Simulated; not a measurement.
# What DFT gives for PbClF

```
CELL_PARAMETERS angstrom
4.12866 0.00000 0.00000
0.00000 4.12866 0.00000
0.00000 0.00000 7.49677
ATOMIC_POSITIONS crystal
Pb 0.00000 0.50000 0.19500
Pb 0.50000 0.00000 0.80500
F 0.00000 0.00000 0.00000
F 0.50000 0.50000 0.00000
Cl 0.00000 0.50000 0.65000
Cl 0.50000 0.00000 0.35000
```

Level: PBE, spin-orbit coupling; 420 eV; 6×6×4 Γ-centred mesh; fermi-dirac occupations (width 0.0782 eV); the program, fixed geometry.

The state carries no moments; the state need not be the lowest.

- Electronic structure: The gap is 2.98 eV, direct at the points sampled.
- Stress: The pressure is 0.5 GPa (compression positive), so with the atoms held at these fractions the cell would first expand.
- Forces: The largest is on Pb2 (and as large on other atoms): 0.56 eV/Å, components (0.00, 0.00, -0.56). It makes 125° with the line to a nearest neighbour, F3 at 2.53 Å.
- Formation energy: -1.69 eV an atom against the elements' usual phases (free molecules for gases, crystals otherwise, with no correction for O₂ or N₂), so it is bound against them; other compounds may still compete. Relaxing would lower it.
- Band edges: Within 0.7 eV of the edges, the states project mainly on Cl p (80 %) below the gap and on Pb p (80 %) above it.

Origin: a known structure type with other elements, at an estimated volume, so it need not be a known compound.

Run time: the run behind this (6 atoms in its input) took 86 s of wall time on 2 threads (processor not recorded). The program was a development build.
